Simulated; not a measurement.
Input

```yaml
crystal:
  lattice:
    - [0.0, 2.1348040515, 2.1348040515]
    - [2.1348040515, 0.0, 2.1348040515]
    - [2.1348040515, 2.1348040515, 0.0]
  atoms:
    - { symbol: Au, position: [0.0, 0.0, 0.0] }
hamiltonian:
  xc: blyp
  pseudopotentials:
    kind: paw_fr
    paw:
      Au: "pseudopotentials/Au.paw"
basis:
  ecutwfc: 420
  fft_grid_basis: typed
kpoints:
  mp_grid: { grid: [13, 13, 13], shift: [0, 0, 0] }
magnetization:
  noncollinear: true
  spin_orbit: true
scf:
  occupations: { method: fermi_dirac, width: 0.1 }
```

and its output:

```
Engine: dft, aarch64-unknown-linux-gnu
Pseudopotentials: kind: paw_fr
Pseudopotential: Au, paw_fr, valence charge 19, recommended cutoff 420 eV (normal) 
Functional definition: BLYP
  parameter beta = 0.0042
  parameter a = 0.04918
  parameter b = 0.132
  parameter c = 0.2533
  parameter d = 0.349
  exchange = b88_x(beta = beta)
  correlation = lyp_c(a = a, b = b, c = c, d = d)
non-collinear run that drives no moment, with spin-orbit: no starting moment large enough to seed its density (crystal.atoms[].spin), no starting occupations that ask for one, no magnetisation constraint and no magnetic field, so the semilocal B_xc is pinned to zero
Crystal: 1 atoms, lattice volume = 19.458 Å³
Basis set: ecut = 420 eV, 339 PW (Γ), exchange–correlation on 48×48×48 points (8 copies of the dense FFT grid, shifted against one another)
Bands: 28, of which v1, the nominal top of the filled ones, is band 19 counted from 1 (18 counted from 0)
Symmetry: 48 space group operations + 48 with time reversal
Magnetic group: BNS 225.117 (UNI 1619), of the structure as read, at distance tolerance 2.7e-5 Å
k-points: 84 of 2197
Projection manifold: j_resolved (fully-relativistic pseudo-atomic orbitals)
Non-local potential: Au, projectors of the file, l = 0: 3, l = 1: 4, l = 2: 4, l = 3: 2
PAW form: soft (Blöchl's): semilocal exchange-correlation on the pseudo side does not see the compensation charge
PAW frozen core: Au, regenerated for the run's functional, and the local potential with it (the file was generated under x = pbe(κ = 0.804, μ = 0.2195149727645171), c = pbe(β = 0.06672455060314922))
PAW one-centre angular grid: Au, 590 points (default); XC on 64 Gauss nodes
Initial density: superposition of atomic densities (chi_scale 0.1, normalization cell)
Initial wavefunctions: pseudopotential atomic-orbital guess
Functional: x = b88, c = lyp
SCF iter   1: F=—  HF=-13214.172584 eV  |F-HF|=—  |Δ(HF+E_count)|=         —  Δρ=5.97e-2  dr2=8.07e-1  dr2_m=0.00e0 (ungated)  ethr=3.10e-3  |M|=0.00e0 ∫|m|=0.00e0 μB  |m|>n=0.0e0 m-floor=0.0e0 τ_xc=0.0e0  β_m=0.30  ⟨swp⟩=7.3  Hψ=5670  notcnv=0  defer=34
SCF iter   2: F=—  HF=-13214.028650 eV  |F-HF|=—  |Δ(HF+E_count)|=   1.44e-1  Δρ=3.84e-2  dr2=3.37e-1  dr2_m=0.00e0 (ungated)  ethr=3.10e-3  |M|=0.00e0 ∫|m|=0.00e0 μB  |m|>n=0.0e0 m-floor=0.0e0 τ_xc=0.0e0  β_m=0.55  ⟨swp⟩=2.0  Hψ=1724  notcnv=0  defer=184
SCF iter   3: F=—  HF=-13213.926937 eV  |F-HF|=—  |Δ(HF+E_count)|=   1.02e-1  Δρ=6.07e-3  dr2=3.11e-3  dr2_m=0.00e0 (ungated)  ethr=1.78e-3  |M|=0.00e0 ∫|m|=0.00e0 μB  |m|>n=0.0e0 m-floor=0.0e0 τ_xc=0.0e0  β_m=0.75  ⟨swp⟩=2.0  Hψ=1763  notcnv=0  defer=230
SCF iter   4: F=—  HF=-13213.928519 eV  |F-HF|=—  |Δ(HF+E_count)|=   1.58e-3  Δρ=3.66e-4  dr2=1.10e-5  dr2_m=0.00e0 (ungated)  ethr=1.64e-5  |M|=0.00e0 ∫|m|=0.00e0 μB  |m|>n=0.0e0 m-floor=0.0e0 τ_xc=0.0e0  β_m=0.87  ⟨swp⟩=2.5  Hψ=2004  notcnv=0  defer=226
SCF iter   5: F=—  HF=-13213.928529 eV  |F-HF|=—  |Δ(HF+E_count)|=   9.51e-6  Δρ=2.28e-4  dr2=9.21e-6  dr2_m=0.00e0 (ungated)  ethr=5.76e-8  |M|=0.00e0 ∫|m|=0.00e0 μB  |m|>n=0.0e0 m-floor=0.0e0 τ_xc=0.0e0  β_m=0.86  ⟨swp⟩=2.0  Hψ=1875  notcnv=0  defer=226
SCF iter   6: F=-13213.928526 eV  HF=-13213.928526 eV  |F-HF|=5.34e-9  |Δ(HF+E_count)|=   2.27e-6  Δρ=1.09e-5  dr2=1.66e-8  dr2_m=0.00e0 (ungated)  ethr=5.26e-10  |M|=0.00e0 ∫|m|=0.00e0 μB  |m|>n=0.0e0 m-floor=0.0e0 τ_xc=0.0e0  ⟨swp⟩=1.8  Hψ=3370  notcnv=0
SCF 1 converged in 6 iterations: F = -13213.928526 eV  dr2 = 1.66e-8
SCF converged after 6 iterations
Magnetization: |M| = 0.0000 μB,  M = (+0.0000, +0.0000, +0.0000) μB
Absolute magnetization: 0.0000 μB (∫|m|)
  site 0: m = (+0.0000, +0.0000, +0.0000) μB, |m| = 0.0000 μB  (R = 1.25 Å)
Free energy (F): -13213.928526 eV
Harris-Foulkes:  -13213.928526 eV  (|F-HF|=5.34e-9)
Internal energy: -13213.916956 eV  (E = F + TS)
E sigma→0 (E₀):  -13213.922741 eV
Entropy (-TS):   -0.011570 eV (-11.570 meV/atom)
Fermi energy:    17.875866 eV
--- Per-component energies (eV) ---
  E_band       = -259.830374
  E_kinetic    = 603.960826
  E_local      = -1892.711317  (includes V_loc(G=0)·N_el)
  E_nonlocal   = 58.470633
  E_hartree    = 796.772195
  E_xc         = -224.366297
  E_vxc        = -270.018965  (∫ρ·V_xc dr)
  E_paw        = -9765.138086  (= ΣΔE_a)
  E_vpaw       = -353.083685  (= ΣTr[D̂ρ^β])
  E_aug_tail   = 0.001219  (compensation charges beyond the density's cutoff)
  E_ewald      = -2791.047755
  E_core_change = 0.141626  (= ΣΔE_core)
  E_smearing   = -0.011570  (= −TS)
  E_closure    = 0.000000  (closes the sum)
  Σ components = -13213.928526   (vs F -13213.928526, Δ=0.00e0)
```

Run time: a run of the calculation behind this took 2.8 s (wall time) on 4 threads (processor not recorded). The program was a development build.
